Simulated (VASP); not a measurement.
## A VASP 6.6.1 single-point calculation on InAs

INCAR

```
GGA = PE
NELM = 63
SIGMA = 0.02
IBRION = -1
LCHARG = .FALSE.
ISMEAR = -1
LREAL = .FALSE.
ENCUT = 520
PREC = Accurate
LWAVE = .FALSE.
EDIFF = 1E-7
NSW = 0
NBANDS = 16
ISIF = 2
NELECT = 17.98
LASPH = .TRUE.
```

KPOINTS

```
KPOINTS created by Atomic Simulation Environment
0
Gamma
8 8 8
0 0 0
```

POSCAR

```
In As
 1.0000000000000000
     0.0291204295000000    3.0837109372999998    3.0837109372999998
     3.0837109372999998    0.0291204295000000    3.0837109372999998
     3.0837109372999998    3.0837109372999998    0.0291204295000000
 In  As
   1   1
Cartesian
  0.0046884602711670  0.0046884602711670  0.0046884602711670
  1.5444471157538329  1.5444471157538329  1.5444471157538329
```

The recommended PBE PAW datasets give the neutral cell 18 valence electrons.

Command

```
mpirun -np 1 vasp_std
```

Task: Predict the outcome of this run.

Result: It converged. Results: pressure 0.8 GPa.

OSZICAR

```
N       E                     dE             d eps       ncg     rms          rms(c)
DAV:   1     0.112423743714E+03    0.11242E+03   -0.76678E+03  2080   0.110E+03
DAV:   2    -0.174331459630E+00   -0.11260E+03   -0.10763E+03  2256   0.289E+02
DAV:   3    -0.783528398903E+01   -0.76610E+01   -0.76176E+01  2696   0.749E+01
DAV:   4    -0.803075555783E+01   -0.19547E+00   -0.19541E+00  2528   0.133E+01
DAV:   5    -0.804008318081E+01   -0.93276E-02   -0.93275E-02  3200   0.241E+00    0.422E+00
DAV:   6    -0.780759451394E+01    0.23249E+00   -0.36125E-01  3208   0.982E+00    0.233E+00
DAV:   7    -0.778664852760E+01    0.20946E-01   -0.10306E-01  2896   0.272E+00    0.702E-01
DAV:   8    -0.778785743774E+01   -0.12089E-02   -0.11998E-02  2552   0.122E+00    0.171E-01
DAV:   9    -0.778847685103E+01   -0.61941E-03   -0.94782E-04  2552   0.264E-01    0.102E-01
DAV:  10    -0.778862628133E+01   -0.14943E-03   -0.16588E-04  2656   0.171E-01    0.551E-02
DAV:  11    -0.778867485580E+01   -0.48574E-04   -0.10658E-04  2384   0.102E-01    0.351E-02
DAV:  12    -0.778867563008E+01   -0.77428E-06   -0.47255E-06  2440   0.209E-02    0.745E-03
DAV:  13    -0.778867602387E+01   -0.39379E-06   -0.16387E-06  2528   0.696E-03    0.340E-03
DAV:  14    -0.778867612118E+01   -0.97318E-07   -0.10029E-07  2496   0.270E-03
   1 F= -.77886761E+01 E0= -.77883921E+01  d E =-.568118E-03
```

The cell is charged and sits in a uniform background.

On sound settings PBE gives a gap of 0.00 eV on its mesh and a pressure of 1.3 GPa for the intended cell.

The VASP run behind this (2 atoms in its input) needed 18 s of wall time on one MPI rank of Intel Xeon 6975P-C. The host was shared with other jobs, which can slow a run.
